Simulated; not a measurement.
This is a relaxation of cell and atoms with the program on Zr2Se3S3 on the sites of Ce2In3Sn3 (No. 47); the level of theory is PBEsol. It starts from a guessed cell.

```yaml
crystal:
  lattice:
    - [4.60631894, 0.0, 0.0]
    - [0.0, 4.70487104, 0.0]
    - [0.0, 0.0, 8.91654114]
  atoms:
    - { symbol: Zr, position: [0.0, 0.0, 0.24596467] }
    - { symbol: Zr, position: [0.0, 0.0, 0.75403533] }
    - { symbol: Se, position: [0.5, 0.5, 0.25237751] }
    - { symbol: Se, position: [0.5, 0.5, 0.74762249] }
    - { symbol: Se, position: [0.0, 0.5, 0.5] }
    - { symbol: S, position: [0.0, 0.5, 0.0] }
    - { symbol: S, position: [0.5, 0.0, 0.5] }
    - { symbol: S, position: [0.5, 0.0, 0.0] }
kpoints:
  mp_grid: { grid: [4, 4, 2] }
hamiltonian:
  xc: pbesol
scf:
  occupations: { method: fermi_dirac, width: 0.03 }
relax:
  f_tol: 0.01
  cell: {}
  max_steps: 120
output:
  write_density: true
  write_potential: true
  elf: true
  volumetric_format: npy
```

The trajectory has 17 recorded frames, each with positions in Å and forces in eV/Å. Some frames, the last among them, repeat a geometry solved again on a basis re-selected at its cell; pressure is positive in compression.

Step 1: energy 0.0 meV/atom from step 1, largest force component 0.326 eV/Å, pressure -16.51 GPa
```xyz
8
Lattice="4.6063 0.0000 0.0000 0.0000 4.7049 0.0000 0.0000 0.0000 8.9165" Properties=species:S:1:pos:R:3:forces:R:3 pbc="T T T"
Zr    0.0000    0.0000    2.1932    0.0000    0.0000   -0.3264
Zr    0.0000    0.0000    6.7234    0.0000    0.0000    0.3264
Se    2.3032    2.3524    2.2503    0.0000    0.0000   -0.1466
Se    2.3032    2.3524    6.6662    0.0000    0.0000    0.1466
Se    0.0000    2.3524    4.4583    0.0000    0.0000    0.0000
S     0.0000    2.3524    0.0000    0.0000    0.0000    0.0000
S     2.3032    0.0000    4.4583    0.0000    0.0000    0.0000
S     2.3032    0.0000    0.0000    0.0000    0.0000    0.0000
```

Step 2: energy -278.9 meV/atom from step 1, largest force component 0.360 eV/Å, pressure -12.75 GPa
```xyz
8
Lattice="4.4137 0.0000 0.0000 0.0000 4.5512 0.0000 0.0000 0.0000 8.4764" Properties=species:S:1:pos:R:3:forces:R:3 pbc="T T T"
Zr    0.0000    0.0000    2.0622    0.0000    0.0000   -0.3603
Zr    0.0000    0.0000    6.4142    0.0000    0.0000    0.3603
Se    2.2069    2.2756    2.1280    0.0000    0.0000   -0.1454
Se    2.2069    2.2756    6.3483    0.0000    0.0000    0.1454
Se    0.0000    2.2756    4.2382    0.0000    0.0000    0.0000
S     0.0000    2.2756    0.0000    0.0000    0.0000    0.0000
S     2.2069    0.0000    4.2382    0.0000    0.0000    0.0000
S     2.2069    0.0000    0.0000    0.0000    0.0000    0.0000
```

Step 3: energy -441.9 meV/atom from step 1, largest force component 0.282 eV/Å, pressure -6.24 GPa
```xyz
8
Lattice="4.2392 0.0000 0.0000 0.0000 4.4775 0.0000 0.0000 0.0000 8.0361" Properties=species:S:1:pos:R:3:forces:R:3 pbc="T T T"
Zr    0.0000    0.0000    1.9219    0.0000    0.0000   -0.2821
Zr    0.0000    0.0000    6.1142    0.0000    0.0000    0.2821
Se    2.1196    2.2388    2.0047    0.0000    0.0000   -0.0348
Se    2.1196    2.2388    6.0314    0.0000    0.0000    0.0348
Se    0.0000    2.2388    4.0180    0.0000    0.0000    0.0000
S     0.0000    2.2388    0.0000    0.0000    0.0000    0.0000
S     2.1196    0.0000    4.0180    0.0000    0.0000    0.0000
S     2.1196    0.0000    0.0000    0.0000    0.0000    0.0000
```

Step 4: energy -546.5 meV/atom from step 1, largest force component 0.151 eV/Å, pressure +0.52 GPa
```xyz
8
Lattice="4.0741 0.0000 0.0000 0.0000 4.5700 0.0000 0.0000 0.0000 7.6015" Properties=species:S:1:pos:R:3:forces:R:3 pbc="T T T"
Zr    0.0000    0.0000    1.7904    0.0000    0.0000   -0.1512
Zr    0.0000    0.0000    5.8111    0.0000    0.0000    0.1512
Se    2.0370    2.2850    1.8995    0.0000    0.0000    0.0598
Se    2.0370    2.2850    5.7020    0.0000    0.0000   -0.0598
Se    0.0000    2.2850    3.8007    0.0000    0.0000    0.0000
S     0.0000    2.2850    0.0000    0.0000    0.0000    0.0000
S     2.0370    0.0000    3.8007    0.0000    0.0000    0.0000
S     2.0370    0.0000    0.0000    0.0000    0.0000    0.0000
```

Step 5: energy -651.6 meV/atom from step 1, largest force component 0.671 eV/Å, pressure +4.65 GPa
```xyz
8
Lattice="3.9342 0.0000 0.0000 0.0000 4.7994 0.0000 0.0000 0.0000 7.2360" Properties=species:S:1:pos:R:3:forces:R:3 pbc="T T T"
Zr    0.0000    0.0000    1.6907    0.0000    0.0000    0.6714
Zr    0.0000    0.0000    5.5453    0.0000    0.0000   -0.6714
Se    1.9671    2.3997    1.8214    0.0000    0.0000   -0.0732
Se    1.9671    2.3997    5.4146    0.0000    0.0000    0.0732
Se    0.0000    2.3997    3.6180    0.0000    0.0000    0.0000
S     0.0000    2.3997    0.0000    0.0000    0.0000    0.0000
S     1.9671    0.0000    3.6180    0.0000    0.0000    0.0000
S     1.9671    0.0000    0.0000    0.0000    0.0000    0.0000
```

Step 6: energy -702.8 meV/atom from step 1, largest force component 0.442 eV/Å, pressure +5.97 GPa
```xyz
8
Lattice="3.8576 0.0000 0.0000 0.0000 5.0282 0.0000 0.0000 0.0000 7.0507" Properties=species:S:1:pos:R:3:forces:R:3 pbc="T T T"
Zr    0.0000    0.0000    1.7222    0.0000    0.0000    0.1819
Zr    0.0000    0.0000    5.3285    0.0000    0.0000   -0.1819
Se    1.9288    2.5141    1.7728    0.0000    0.0000   -0.4418
Se    1.9288    2.5141    5.2779    0.0000    0.0000    0.4418
Se    0.0000    2.5141    3.5254    0.0000    0.0000    0.0000
S     0.0000    2.5141    0.0000    0.0000    0.0000    0.0000
S     1.9288    0.0000    3.5254    0.0000    0.0000    0.0000
S     1.9288    0.0000    0.0000    0.0000    0.0000    0.0000
```

Step 7: energy -732.5 meV/atom from step 1, largest force component 0.062 eV/Å, pressure +0.14 GPa
```xyz
8
Lattice="3.8882 0.0000 0.0000 0.0000 5.2570 0.0000 0.0000 0.0000 7.0861" Properties=species:S:1:pos:R:3:forces:R:3 pbc="T T T"
Zr    0.0000    0.0000    1.7754    0.0000    0.0000   -0.0616
Zr    0.0000    0.0000    5.3107    0.0000    0.0000    0.0616
Se    1.9441    2.6285    1.7198    0.0000    0.0000   -0.0474
Se    1.9441    2.6285    5.3663    0.0000    0.0000    0.0474
Se    0.0000    2.6285    3.5431    0.0000    0.0000    0.0000
S     0.0000    2.6285    0.0000    0.0000    0.0000    0.0000
S     1.9441    0.0000    3.5431    0.0000    0.0000    0.0000
S     1.9441    0.0000    0.0000    0.0000    0.0000    0.0000
```

Step 8: energy -736.0 meV/atom from step 1, largest force component 0.070 eV/Å, pressure +0.50 GPa
```xyz
8
Lattice="3.8523 0.0000 0.0000 0.0000 5.3406 0.0000 0.0000 0.0000 7.0807" Properties=species:S:1:pos:R:3:forces:R:3 pbc="T T T"
Zr    0.0000    0.0000    1.7801    0.0000    0.0000   -0.0702
Zr    0.0000    0.0000    5.3005    0.0000    0.0000    0.0702
Se    1.9261    2.6703    1.7015    0.0000    0.0000    0.0185
Se    1.9261    2.6703    5.3792    0.0000    0.0000   -0.0185
Se    0.0000    2.6703    3.5403    0.0000    0.0000    0.0000
S     0.0000    2.6703    0.0000    0.0000    0.0000    0.0000
S     1.9261    0.0000    3.5403    0.0000    0.0000    0.0000
S     1.9261    0.0000    0.0000    0.0000    0.0000    0.0000
```

Step 9: energy -740.5 meV/atom from step 1, largest force component 0.158 eV/Å, pressure +0.18 GPa
```xyz
8
Lattice="3.7907 0.0000 0.0000 0.0000 5.4619 0.0000 0.0000 0.0000 7.1439" Properties=species:S:1:pos:R:3:forces:R:3 pbc="T T T"
Zr    0.0000    0.0000    1.7937    0.0000    0.0000   -0.0805
Zr    0.0000    0.0000    5.3502    0.0000    0.0000    0.0805
Se    1.8954    2.7310    1.7011    0.0000    0.0000    0.1585
Se    1.8954    2.7310    5.4428    0.0000    0.0000   -0.1585
Se    0.0000    2.7310    3.5719    0.0000    0.0000    0.0000
S     0.0000    2.7310    0.0000    0.0000    0.0000    0.0000
S     1.8954    0.0000    3.5719    0.0000    0.0000    0.0000
S     1.8954    0.0000    0.0000    0.0000    0.0000    0.0000
```

Step 10: energy -743.1 meV/atom from step 1, largest force component 0.134 eV/Å, pressure -0.04 GPa
```xyz
8
Lattice="3.5908 0.0000 0.0000 0.0000 5.6933 0.0000 0.0000 0.0000 7.4299" Properties=species:S:1:pos:R:3:forces:R:3 pbc="T T T"
Zr    0.0000    0.0000    1.8393    0.0000    0.0000    0.1306
Zr    0.0000    0.0000    5.5906    0.0000    0.0000   -0.1306
Se    1.7954    2.8467    1.7720    0.0000    0.0000    0.1339
Se    1.7954    2.8467    5.6579    0.0000    0.0000   -0.1339
Se    0.0000    2.8467    3.7149    0.0000    0.0000    0.0000
S     0.0000    2.8467    0.0000    0.0000    0.0000    0.0000
S     1.7954    0.0000    3.7149    0.0000    0.0000    0.0000
S     1.7954    0.0000    0.0000    0.0000    0.0000    0.0000
```

Step 11: energy -744.7 meV/atom from step 1, largest force component 0.262 eV/Å, pressure -0.15 GPa
```xyz
8
Lattice="3.6551 0.0000 0.0000 0.0000 5.4652 0.0000 0.0000 0.0000 7.4439" Properties=species:S:1:pos:R:3:forces:R:3 pbc="T T T"
Zr    0.0000    0.0000    1.8301    0.0000    0.0000    0.1770
Zr    0.0000    0.0000    5.6138    0.0000    0.0000   -0.1770
Se    1.8276    2.7326    1.8369    0.0000    0.0000   -0.2621
Se    1.8276    2.7326    5.6070    0.0000    0.0000    0.2621
Se    0.0000    2.7326    3.7220    0.0000    0.0000    0.0000
S     0.0000    2.7326    0.0000    0.0000    0.0000    0.0000
S     1.8276    0.0000    3.7220    0.0000    0.0000    0.0000
S     1.8276    0.0000    0.0000    0.0000    0.0000    0.0000
```

Step 12: energy -747.0 meV/atom from step 1, largest force component 0.029 eV/Å, pressure +0.11 GPa
```xyz
8
Lattice="3.6516 0.0000 0.0000 0.0000 5.5327 0.0000 0.0000 0.0000 7.3896" Properties=species:S:1:pos:R:3:forces:R:3 pbc="T T T"
Zr    0.0000    0.0000    1.8410    0.0000    0.0000    0.0077
Zr    0.0000    0.0000    5.5486    0.0000    0.0000   -0.0077
Se    1.8258    2.7664    1.7823    0.0000    0.0000    0.0289
Se    1.8258    2.7664    5.6073    0.0000    0.0000   -0.0289
Se    0.0000    2.7664    3.6948    0.0000    0.0000    0.0000
S     0.0000    2.7664    0.0000    0.0000    0.0000    0.0000
S     1.8258    0.0000    3.6948    0.0000    0.0000    0.0000
S     1.8258    0.0000    0.0000    0.0000    0.0000    0.0000
```

Step 13: energy -747.1 meV/atom from step 1, largest force component 0.006 eV/Å, pressure -0.07 GPa
```xyz
8
Lattice="3.6709 0.0000 0.0000 0.0000 5.5183 0.0000 0.0000 0.0000 7.3690" Properties=species:S:1:pos:R:3:forces:R:3 pbc="T T T"
Zr    0.0000    0.0000    1.8367    0.0000    0.0000   -0.0023
Zr    0.0000    0.0000    5.5324    0.0000    0.0000    0.0023
Se    1.8354    2.7591    1.7818    0.0000    0.0000   -0.0064
Se    1.8354    2.7591    5.5873    0.0000    0.0000    0.0064
Se    0.0000    2.7591    3.6845    0.0000    0.0000    0.0000
S     0.0000    2.7591    0.0000    0.0000    0.0000    0.0000
S     1.8354    0.0000    3.6845    0.0000    0.0000    0.0000
S     1.8354    0.0000    0.0000    0.0000    0.0000    0.0000
```

Step 14: energy -747.1 meV/atom from step 1, largest force component 0.001 eV/Å, pressure 0.00 GPa
```xyz
8
Lattice="3.6644 0.0000 0.0000 0.0000 5.5224 0.0000 0.0000 0.0000 7.3757" Properties=species:S:1:pos:R:3:forces:R:3 pbc="T T T"
Zr    0.0000    0.0000    1.8381    0.0000    0.0000    0.0011
Zr    0.0000    0.0000    5.5375    0.0000    0.0000   -0.0011
Se    1.8322    2.7612    1.7826    0.0000    0.0000    0.0005
Se    1.8322    2.7612    5.5931    0.0000    0.0000   -0.0005
Se    0.0000    2.7612    3.6878    0.0000    0.0000    0.0000
S     0.0000    2.7612    0.0000    0.0000    0.0000    0.0000
S     1.8322    0.0000    3.6878    0.0000    0.0000    0.0000
S     1.8322    0.0000    0.0000    0.0000    0.0000    0.0000
```

Step 15: energy -747.6 meV/atom from step 1, largest force component 0.001 eV/Å, pressure +0.07 GPa
```xyz
8
Lattice="3.6644 0.0000 0.0000 0.0000 5.5224 0.0000 0.0000 0.0000 7.3757" Properties=species:S:1:pos:R:3:forces:R:3 pbc="T T T"
Zr    0.0000    0.0000    1.8381    0.0000    0.0000    0.0011
Zr    0.0000    0.0000    5.5375    0.0000    0.0000   -0.0011
Se    1.8322    2.7612    1.7826    0.0000    0.0000    0.0000
Se    1.8322    2.7612    5.5931    0.0000    0.0000    0.0000
Se    0.0000    2.7612    3.6878    0.0000    0.0000    0.0000
S     0.0000    2.7612    0.0000    0.0000    0.0000    0.0000
S     1.8322    0.0000    3.6878    0.0000    0.0000    0.0000
S     1.8322    0.0000    0.0000    0.0000    0.0000    0.0000
```

Step 16: energy -747.6 meV/atom from step 1, largest force component 0.002 eV/Å, pressure +0.01 GPa
```xyz
8
Lattice="3.6629 0.0000 0.0000 0.0000 5.5347 0.0000 0.0000 0.0000 7.3747" Properties=species:S:1:pos:R:3:forces:R:3 pbc="T T T"
Zr    0.0000    0.0000    1.8383    0.0000    0.0000   -0.0022
Zr    0.0000    0.0000    5.5364    0.0000    0.0000    0.0022
Se    1.8315    2.7674    1.7823    0.0000    0.0000    0.0001
Se    1.8315    2.7674    5.5925    0.0000    0.0000   -0.0001
Se    0.0000    2.7674    3.6874    0.0000    0.0000    0.0000
S     0.0000    2.7674    0.0000    0.0000    0.0000    0.0000
S     1.8315    0.0000    3.6874    0.0000    0.0000    0.0000
S     1.8315    0.0000    0.0000    0.0000    0.0000    0.0000
```

Step 17: energy -747.6 meV/atom from step 1, largest force component 0.002 eV/Å, pressure +0.01 GPa
```xyz
8
Lattice="3.6629 0.0000 0.0000 0.0000 5.5347 0.0000 0.0000 0.0000 7.3747" Properties=species:S:1:pos:R:3:forces:R:3 pbc="T T T"
Zr    0.0000    0.0000    1.8383    0.0000    0.0000   -0.0022
Zr    0.0000    0.0000    5.5364    0.0000    0.0000    0.0022
Se    1.8315    2.7674    1.7823    0.0000    0.0000    0.0001
Se    1.8315    2.7674    5.5925    0.0000    0.0000   -0.0001
Se    0.0000    2.7674    3.6874    0.0000    0.0000    0.0000
S     0.0000    2.7674    0.0000    0.0000    0.0000    0.0000
S     1.8315    0.0000    3.6874    0.0000    0.0000    0.0000
S     1.8315    0.0000    0.0000    0.0000    0.0000    0.0000
```

The walk took 15 steps, besides SCFs solved again on a fresh basis, and changed the volume by -22.6 %. The last SCF, on a fresh basis, lies 748 meV an atom below the first. At the end: the symmetry is Pmmm (No. 47, orthorhombic); a = 3.663 Å, b = 5.535 Å, c = 7.375 Å in the conventional setting, 18.69 Å³ an atom. Around Zr lie 6 S at 2.59–3.32 Å and 6 Se at 3.32–3.33 Å; around Se lie 2 S at 2.56 Å and 2 Se at 2.64 Å and 4 Zr at 3.32 Å; around Se lie 4 Se at 2.64 Å and 4 Zr at 3.33 Å; around S lie 4 Se at 2.56 Å and 4 Zr at 3.32 Å; around S lie 4 Zr at 2.60 Å; around S lie 4 Zr at 2.59 Å.

Command: `dft run input.yaml --threads 4 --pin off --max-ram 4608MiB --backend cpu --events-out ev --progress --plain --runs-dir out`. It took 54 s on 4 threads of Arm Neoverse V2, with other jobs on the host, load about 0.4 per core; peak host memory 0.68 GiB.

Note: simulated data, non-magnetic, for a generated structure that need not be the stable one.
